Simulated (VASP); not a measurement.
# Mg₅B₁₂: saddle point by the improved dimer method

Mg₅B₁₂, defect, 17 atoms in the cell. PBE, improved dimer method; PAW potentials Mg, B (PBE set).

Path: a Mg atom hops into a neighbouring Mg vacancy; Atoms free in the vibrations (from 0): 0, 5, 8, 11, 14.

## Input

INCAR.step1:
```
SYSTEM = Mg5B12
ALGO = Normal
EDIFF = 1E-7
EDIFFG = -0.005
ENCUT = 350
IBRION = 2
ISIF = 2
ISMEAR = 1
ISYM = 0
KPAR = 4
LASPH = .TRUE.
LCHARG = .FALSE.
LREAL = .FALSE.
LWAVE = .FALSE.
NELM = 100
NSW = 100
POTIM = 0.5
PREC = Accurate
SIGMA = 0.1
```

INCAR.step2, as INCAR.step1 but for:
```
- EDIFF = 1E-7
- EDIFFG = -0.005
+ EDIFF = 1E-6
+ EDIFFG = -0.02
```

INCAR.step3, as INCAR.step2 but for:
```
- IBRION = 2
- ISIF = 2
- NSW = 100
- POTIM = 0.5
+ IBRION = 44
+ NSW = 300
```

INCAR.step4, as INCAR.step3 but for:
```
- EDIFF = 1E-6
- EDIFFG = -0.02
- IBRION = 44
- NSW = 300
+ EDIFF = 1E-7
+ IBRION = 5
+ NFREE = 2
+ NSW = 1
+ POTIM = 0.015
```

KPOINTS:
```
k-points
0
Gamma
  3 2 5
```

POSCAR.step1:
```
Mg5B12
1.0
    6.1700000000      0.0000000000      0.0000000000
   -4.6275000000      8.0150651121      0.0000000000
    0.0000000000      0.0000000000      3.5230000000
Mg B
5 12
Direct
    0.0000000000      0.3333333333      0.0000000000
    0.0000000000      0.6666666667      0.0000000000
    0.5000000000      0.0000000000      0.0000000000
    0.5000000000      0.3333333333      0.0000000000
    0.5000000000      0.6666666667      0.0000000000
    0.3333333334      0.1111111111      0.5000000000
    0.3333333334      0.4444444444      0.5000000000
    0.3333333334      0.7777777778      0.5000000000
    0.8333333334      0.1111111111      0.5000000000
    0.8333333334      0.4444444444      0.5000000000
    0.8333333334      0.7777777778      0.5000000000
    0.1666666667      0.2222222222      0.5000000000
    0.1666666667      0.5555555556      0.5000000000
    0.1666666666      0.8888888889      0.5000000000
    0.6666666666      0.2222222222      0.5000000000
    0.6666666666      0.5555555556      0.5000000000
    0.6666666666      0.8888888889      0.5000000000
```

POSCAR.step2:
```
Mg5B12
1.0
    6.1700000000      0.0000000000      0.0000000000
   -4.6275000000      8.0150651121      0.0000000000
    0.0000000000      0.0000000000      3.5230000000
Mg B
5 12
Direct
    0.0000000000      0.0000000000      0.0000000000
    0.0000000000      0.6666666667      0.0000000000
    0.5000000000      0.0000000000      0.0000000000
    0.5000000000      0.3333333333      0.0000000000
    0.5000000000      0.6666666667      0.0000000000
    0.3333333334      0.1111111111      0.5000000000
    0.3333333334      0.4444444444      0.5000000000
    0.3333333334      0.7777777778      0.5000000000
    0.8333333334      0.1111111111      0.5000000000
    0.8333333334      0.4444444444      0.5000000000
    0.8333333334      0.7777777778      0.5000000000
    0.1666666667      0.2222222222      0.5000000000
    0.1666666667      0.5555555556      0.5000000000
    0.1666666666      0.8888888889      0.5000000000
    0.6666666666      0.2222222222      0.5000000000
    0.6666666666      0.5555555556      0.5000000000
    0.6666666666      0.8888888889      0.5000000000
```

POSCAR.step3:
```
Mg5B12                                  
1.0
    6.1700000000      0.0000000000      0.0000000000
   -4.6275000000      8.0150651121      0.0000000000
    0.0000000000      0.0000000000      3.5230000000
Mg B
5 12
Direct
    1.0030769247      0.1706685890      1.0019526865
   -0.0034916935      0.6742567331     -0.0016694981
    0.4828972632      0.0083226089     -0.0046315728
    0.5217519060      0.3449284020     -0.0024653109
    0.4965586770      0.6730670285      0.9944006231
    0.3338930934      0.1200612564      0.4989938486
    0.3370722307      0.4559685918      0.5005553275
    0.3385136928      0.7892803859      0.4974140166
    0.8166984407      0.1174512883      0.5112611834
    0.8348307585      0.4539953276      0.5052491902
    0.8323357299      0.7899153378      0.5049714657
    0.1861189027      0.2374935832      0.5038489553
    0.1569334828      0.5651798279      0.4944515004
    0.1589251266      0.8992779233      0.5042887032
    0.6624570790      0.2317031583      0.4997342670
    0.6700044424      0.5688314003      0.5037947044
    0.6683027268      0.8995488599      0.4992546180

    0.4854997836     -0.8358805217      0.0000000020
   -0.0128797195      0.0172786271     -0.0000000031
   -0.0223048028      0.0758946628     -0.0000000021
   -0.0221201789      0.0762350306     -0.0000000054
   -0.0500986328      0.0115914686      0.0000000065
   -0.0245320847      0.0676653541     -0.0000000031
   -0.0387591161      0.0479824511      0.0000000004
   -0.0314056429      0.0478423486      0.0000000022
   -0.0397743580      0.0748474969     -0.0000000072
   -0.0235238295      0.0441693368      0.0000000026
   -0.0306963053      0.0435767424      0.0000000058
   -0.0401638826      0.0756935686     -0.0000000073
   -0.0309194819      0.0444683538      0.0000000034
   -0.0239691802      0.0446856583      0.0000000036
   -0.0244220702      0.0678522444     -0.0000000033
   -0.0313369310      0.0480418514      0.0000000043
   -0.0385935672      0.0480553262      0.0000000007
```

POSCAR.step4:
```
Mg5B12
1.0
    6.1700000000      0.0000000000      0.0000000000
   -4.6275000000      8.0150651121      0.0000000000
    0.0000000000      0.0000000000      3.5230000000
Mg B
5 12
Selective dynamics
Direct
    0.9998236452      0.1762333631      0.0011306646  T T T
    0.9998014058      0.6765082923      0.0004199486  F F F
    0.4627595310      0.0004091702      0.0008065029  F F F
    0.5368998852      0.3525719117      0.0008119287  F F F
    0.4997878193      0.6764740905      0.0004620476  F F F
    0.3143910260      0.1136277674      0.5009272258  T T T
    0.3337571400      0.4559971972      0.5006249944  F F F
    0.3183638518      0.7824302656      0.5004473902  F F F
    0.7589802410      0.0951892561      0.5008958539  T T T
    0.8407185157      0.4552756709      0.5006310997  F F F
    0.8286387575      0.7889249149      0.5003680750  F F F
    0.2406712232      0.2577823352      0.5008956387  T T T
    0.1709717702      0.5640252998      0.5004684818  F F F
    0.1589422978      0.8976880043      0.5006161233  F F F
    0.6852738515      0.2393419498      0.5009549638  T T T
    0.6812344422      0.5705188234      0.5004089153  F F F
    0.6658633803      0.8969519900      0.5005348539  F F F
```

POSCAR.step5:
```
Mg5B12
1.0
    6.1700000000      0.0000000000      0.0000000000
   -4.6275000000      8.0150651121      0.0000000000
    0.0000000000      0.0000000000      3.5230000000
Mg B
5 12
Selective dynamics
Direct
    0.9994207385      0.3267125374      0.9999999998  T T T
    0.0005792602      0.6732874630      0.0000000002  F F F
    0.4999999998      0.0000000001      0.0000000001  F F F
    0.4897811481      0.3255503498      0.0000000033  F F F
    0.5102188539      0.6744496506      0.9999999966  F F F
    0.3280021713      0.1084774611      0.4999999999  T T T
    0.3331056099      0.4441677052      0.5000000012  F F F
    0.3348316763      0.7799045302      0.4999999973  F F F
    0.8352676846      0.1085784750      0.5000000058  T T T
    0.8344236588      0.4455644829      0.5000000008  F F F
    0.8369975421      0.7827485862      0.4999999957  F F F
    0.1630024585      0.2172514144      0.5000000043  T T T
    0.1655763380      0.5544355145      0.4999999992  F F F
    0.1647323169      0.8914215260      0.4999999943  F F F
    0.6651683229      0.2200954691      0.5000000027  T T T
    0.6668943923      0.5558322958      0.4999999987  F F F
    0.6719978282      0.8915225386      0.5000000001  F F F
```

Commands (each step's output is kept before the next begins):
```
cat potpaw_PBE.64/Mg/POTCAR potpaw_PBE.64/B/POTCAR > POTCAR
cp INCAR.step1 INCAR
cp POSCAR.step1 POSCAR
mpirun -np 4 vasp_std > vasp.out
cp INCAR.step2 INCAR
cp POSCAR.step2 POSCAR
mpirun -np 4 vasp_std > vasp.out
# the block under the positions in POSCAR is the starting axis: the straight line between the two relaxed ends
cp INCAR.step3 INCAR
cp POSCAR.step3 POSCAR
mpirun -np 4 vasp_std > vasp.out
# POSCAR: the saddle point
cp INCAR.step4 INCAR
cp POSCAR.step4 POSCAR
mpirun -np 4 vasp_std > vasp.out
# POSCAR: the relaxed minimum
cp POSCAR.step5 POSCAR
mpirun -np 4 vasp_std > vasp.out
```

## Result

- Barrier (eV): 1.993
- Barrier with zero-point energies (eV): 2.040
- Imaginary frequency (cm⁻¹): 177
- Imaginary modes at the saddle: 1
- Attempt frequency (THz): 1.9
- Force evaluations of the dimer: 57
- Largest force left (eV/Å): 0.0139

Vibrations (cm⁻¹; a negative value is imaginary):

| Mode | Minimum | Saddle |
|---|---|---|
| 1 | 784 | 1087 |
| 2 | 725 | 1069 |
| 3 | 654 | 715 |
| 4 | 629 | 665 |
| 5 | 626 | 662 |
| 6 | 594 | 640 |
| 7 | 537 | 582 |
| 8 | 451 | 472 |
| 9 | 433 | 447 |
| 10 | 416 | 420 |
| 11 | 349 | 406 |
| 12 | 349 | 376 |
| 13 | 271 | 284 |
| 14 | 243 | 214 |
| 15 | 229 | -177 |

Harmonic rate, classical:

| Temperature (K) | Jumps per second |
|---|---|
| 300 | 6.1e-22 |
| 600 | 3.4e-05 |
| 900 | 13 |

The cell is MgB2 (18 atoms) with one Mg atom missing.

Limits: the cell holds 17 atoms, so the vacancy or interstitial meets its own images and the barrier isn't that of a lone defect; the attempt frequency counts five atoms alone, the hopping one and four around it, while all others are held.

VASP 6.6.1 took 1326 s on 4 cores (Intel Xeon Platinum 8488C (Sapphire Rapids)), a shared host.
